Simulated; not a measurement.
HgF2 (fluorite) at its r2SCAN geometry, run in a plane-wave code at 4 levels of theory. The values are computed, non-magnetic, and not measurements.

The LDA input:
```yaml
crystal:
  lattice:
    - [0.0, 2.773344679, 2.773344679]
    - [2.773344679, 0.0, 2.773344679]
    - [2.773344679, 2.773344679, 0.0]
  atoms:
    - { symbol: Hg, position: [0.0, 0.0, 0.0] }
    - { symbol: F, position: [0.25, 0.25, 0.25] }
    - { symbol: F, position: [0.75, 0.75, 0.75] }
kpoints:
  mp_grid: { grid: [8, 8, 8] }
  band_path:
    path:
      - [0.0, 0.0, 0.0]
      - [0.5, 0.0, 0.5]
      - [0.625, 0.25, 0.625]
      - [0.375, 0.375, 0.75]
      - [0.5, 0.5, 0.5]
      - [0.5, 0.25, 0.75]
    npoints: 1
hamiltonian:
  xc: lda
scf:
  occupations: { method: fixed }
  n_extra_bands: 4
output:
  forces: true
  stress: true
  eigenvalues: true
  write_density: true
  write_potential: true
  elf: true
  volumetric_format: npy
```

Main results, then, where recorded, the levels near the gap in eV from the Fermi energy (columns number the bands from 0), one row a point of the path (Γ, X, U, K, L, W):
```
Crystal: 3 atoms, lattice volume = 42.662 Å³
Symmetry: 48 space group operations
Space group: Fm-3m (ITA 225)
```
```
Basis set: ecut = 420 eV, 869 PW (Γ)
k-points: 29 of 512
SCF converged after 6 iterations
Free energy (F): -15108.536853 eV
Fermi energy:    6.495244 eV
--- Stress (GPa, compression-positive) ---
       -5.360140       0.000000       0.000000
        0.000000      -5.360140       0.000000
        0.000000       0.000000      -5.360140
  P = ⅓ Tr σ = -5.3601 GPa (-53.601 kbar)
```
```tsv
band_12	band_13	band_14	band_15	band_16	band_17	band_18	band_19
-1.532	-1.532	0.000	0.000	0.000	0.695	11.481	11.481
-2.933	-2.649	-1.117	-0.228	-0.228	5.058	8.396	11.228
-2.497	-1.946	-1.436	-0.662	-0.228	5.014	9.448	10.000
-2.497	-1.946	-1.436	-0.662	-0.228	5.014	9.448	10.000
-2.703	-2.305	-2.305	-0.106	-0.106	4.443	7.913	13.053
-2.161	-1.547	-1.547	-1.200	-0.157	5.081	10.361	10.361
```

The LDA gap is direct at Γ: 0.70 eV.

**Question.** Another run on the same cell gave
```
Basis set: ecut = 420 eV, 869 PW (Γ)
k-points: 29 of 512
SCF converged after 8 iterations
Free energy (F): -15469.331130 eV
Fermi energy:    7.593617 eV
--- Stress (GPa, compression-positive) ---
        4.925706       0.000000       0.000000
        0.000000       4.925706       0.000000
        0.000000       0.000000       4.925706
  P = ⅓ Tr σ = 4.9257 GPa (49.257 kbar)
```
```tsv
band_24	band_25	band_26	band_27	band_28	band_29	band_30	band_31	band_32	band_33	band_34	band_35	band_36	band_37	band_38	band_39
-2.112	-2.112	-2.112	-2.112	-0.734	-0.734	-0.734	-0.734	-0.264	-0.264	0.262	0.262	9.706	9.706	11.694	11.694
-3.088	-3.088	-2.954	-2.954	-1.748	-1.748	-0.934	-0.934	-0.698	-0.698	4.584	4.584	7.795	7.795	11.057	11.057
-3.002	-3.002	-2.397	-2.397	-2.042	-2.042	-1.267	-1.267	-0.775	-0.775	4.537	4.537	8.709	8.709	9.786	9.786
-3.002	-3.002	-2.397	-2.397	-2.042	-2.042	-1.267	-1.267	-0.775	-0.775	4.537	4.537	8.709	8.709	9.786	9.786
-2.967	-2.967	-2.928	-2.928	-2.844	-2.844	-0.962	-0.962	-0.434	-0.434	3.953	3.953	7.478	7.478	11.757	11.757
-2.785	-2.785	-2.110	-2.110	-1.946	-1.946	-1.827	-1.827	-0.732	-0.732	4.605	4.605	9.187	9.187	10.312	10.312
```
Which level of theory and mesh gave it?

**Answer.** It is PBE+SOC, on 8×8×8; the blocks that differ from the first input, but for the band path:
```yaml
hamiltonian:
  xc: pbe
scf:
  occupations: { method: fermi_dirac, width: 0.02 }
  n_extra_bands: 8
magnetization:
  noncollinear: true
  spin_orbit: true
```
The PBE+SOC gap is direct at Γ: 0.53 eV. The mean pressure is +4.93 GPa (compression positive), so PBE+SOC would enlarge the cell's volume.

r2SCAN. Against the first input these blocks differ (the band path and keys that only write files left aside):
```yaml
hamiltonian:
  xc: r2scan
```

```
Basis set: ecut = 500 eV, 1067 PW (Γ)
k-points: 29 of 512
SCF converged after 7 iterations
Free energy (F): -15446.374185 eV
Fermi energy:    6.368709 eV
--- Stress (GPa, compression-positive) ---
        0.032357       0.000000       0.000000
        0.000000       0.032357       0.000000
        0.000000       0.000000       0.032357
  P = ⅓ Tr σ = 0.0324 GPa (0.324 kbar)
```
```tsv
band_12	band_13	band_14	band_15	band_16	band_17	band_18	band_19
-1.472	-1.472	0.000	0.000	0.000	1.496	12.689	12.689
-2.970	-2.606	-1.071	-0.199	-0.199	5.877	9.525	11.899
-2.474	-1.922	-1.377	-0.619	-0.203	5.831	10.586	10.841
-2.474	-1.922	-1.377	-0.619	-0.203	5.831	10.586	10.841
-2.595	-2.217	-2.217	-0.098	-0.098	5.215	8.775	14.394
-2.158	-1.493	-1.493	-1.153	-0.127	5.903	11.237	11.519
```

With r2SCAN the gap is 1.50 eV and direct, at Γ. The mean stress is close to zero (0.03 GPa).

HSE06. Against the first input these blocks differ (the band path and keys that only write files left aside):
```yaml
kpoints:
  mp_grid: { grid: [6, 6, 6] }
hamiltonian:
  xc: hse06
```

```
Basis set: ecut = 420 eV, 869 PW (Γ)
k-points: 16 of 216
Exchange kernel: α = 0.2500, screened, ω = 0.2079 Å⁻¹, Wigner–Seitz truncation, v(0) = 1046.5364 eV·Å³, q-mesh 6×6×6
hybrid outer 1: dexx = +2.298e-2 eV, tail = 4.84e-5 eV
hybrid outer 2: dexx = +4.987e-7 eV, tail = 2.95e-8 eV, Δε = 2.08e-3 eV
hybrid SCF converged: 2 outer / 10 inner (+3 warm-up)
Free energy (F): -15431.654016 eV
Fermi energy:    5.434392 eV
--- Stress (GPa, compression-positive) ---
        1.019616       0.000000       0.000000
        0.000000       1.019616       0.000000
        0.000000       0.000000       1.019616
  P = ⅓ Tr σ = 1.0196 GPa (10.196 kbar)
```
```tsv
band_12	band_13	band_14	band_15	band_16	band_17	band_18	band_19
-1.473	-1.473	0.000	0.000	0.000	2.898	13.988	13.988
-3.221	-2.710	-1.073	-0.163	-0.163	7.463	10.798	13.572
-2.591	-2.020	-1.393	-0.605	-0.177	7.415	11.902	12.438
-2.591	-2.020	-1.393	-0.605	-0.177	7.415	11.902	12.438
-2.656	-2.282	-2.282	-0.083	-0.083	6.741	10.269	15.745
-2.269	-1.547	-1.547	-1.157	-0.089	7.495	12.872	12.872
```

The HSE06 gap is direct at Γ: 2.90 eV. At this geometry HSE06 finds +1.0 GPa, compression counted positive: its own equilibrium volume is larger. The stress of a hybrid is loosely converged here.

The hybrids run on coarser meshes, which limits their stresses and small splittings of levels.

Totals of different functionals, or with and without spin-orbit coupling, can't be compared.

Only the levels marked +SOC include spin-orbit coupling.

The meshes of the hybrids are coarse, so their gaps aren't converged to the digits shown.

Time and hardware: 7 timed runs behind this (inputs of 3 atoms) took 1.8 to 90 s of wall time each (median 11 s), on 2 threads of Arm Neoverse N1. Of these: LDA single point, 1.8 s; PBE band structure, 2.5 s; r2SCAN single point, 4 s; r2SCAN relaxation, 14 s; PBE relaxation, 27 s; HSE06 single point, 90 s. Launch command: `dft run input.yaml --threads 2 --pin off --max-ram 2211MiB --backend cpu --events-out ev --progress --plain --runs-dir out`. Each time covers all that its run computed. The hosts were shared, so the times are rough. The program was a development build.
